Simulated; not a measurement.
Computed with DFT PBE, scalar-relativistic, plane waves, PAW. All cells share a 420 eV cutoff and Γ-centred k meshes spaced at most about 0.3 Å⁻¹ (2π included). No spin polarisation.

All energies are static (0 K, no zero-point motion).

Two forms of ScAl₃N₄ were relaxed alike.

A.

```
Sc Al N
1.0
     3.15832    0.00000    0.00000
    -1.57916    2.73518    0.00000
     0.00000    0.00000   10.31379
Sc Al N
1 3 4
Direct
  0.33333 0.66667 0.16146
  0.66667 0.33333 0.42901
  0.66667 0.33333 0.91861
  0.33333 0.66667 0.67311
  0.66667 0.33333 0.24838
  0.66667 0.33333 0.73562
  0.33333 0.66667 0.49074
  0.00000 0.00000 0.98706
```

B.

```
Sc Al N
1.0
    -2.27004    2.27004    4.49674
     2.27004   -2.27004    4.49674
     2.27004    2.27004   -4.49674
Sc Al N
1 3 4
Cartesian
  0.0000 0.0000 4.4967
  2.2700 0.0000 2.2484
  0.0000 2.2700 2.2484
  0.0000 0.0000 0.0000
  1.2088 -1.2088 5.6808
  1.0612 1.0612 -1.1841
  1.2088 1.2088 3.3127
  -1.2088 1.2088 5.6808
```

Problem. Which would you expect to be lower, and how large is the difference?

Solution. A is lower, by 35 meV/atom. A has space group P3m1 (No. 156), 11.1 Å³/atom and a gap of 3.03 eV on its mesh; B has Sc and Al ordered on zinc blende sites, space group I-42m (No. 121), 11.6 Å³/atom and a gap of 2.90 eV. Counting N atoms around Al and Sc (those within 1.25 times the shortest such distance or 1.15 times the sum of covalent radii, 1.27 where that leaves under three; a plus sign parts nearer from farther groups), A has Sc 3+3, Al 4 and B has Sc 4, Al 4. The denser one is the lower, and pressure would at first widen the difference. In A, around Sc lie 3 N at 2.03 Å, 3 N at 2.56 Å and 3 Al at 3.10 Å; around Al on its first site lie 4 N at 1.86–1.93 Å; N on its first site has 1 Al at 1.86 Å and 3 Sc at 2.03 Å; 5 more sites not described. In B, Sc is surrounded by 4 N at 2.08 Å and 12 Al at 3.20–3.21 Å; Al on a site of symmetry -4 is surrounded by 4 N at 1.93 Å, 4 Sc at 3.20 Å and 8 Al at 3.20–3.21 Å; around N lie 3 Al at 1.91–1.93 Å and 1 Sc at 2.08 Å; 1 more site not described. Both come from invented guesses. The lowest form computed isn't among them: it has Sc and Al ordered on wurtzite sites, space group Pmn2_1 (No. 31), 11.5 Å³/atom and lies 19 meV/atom below the best shown.

Kohn–Sham gaps at this level usually fall short of measured ones. Cells relaxed within their symmetry can be saddle points. Some candidate types were left out of the draw beforehand, so a known form may be missing.
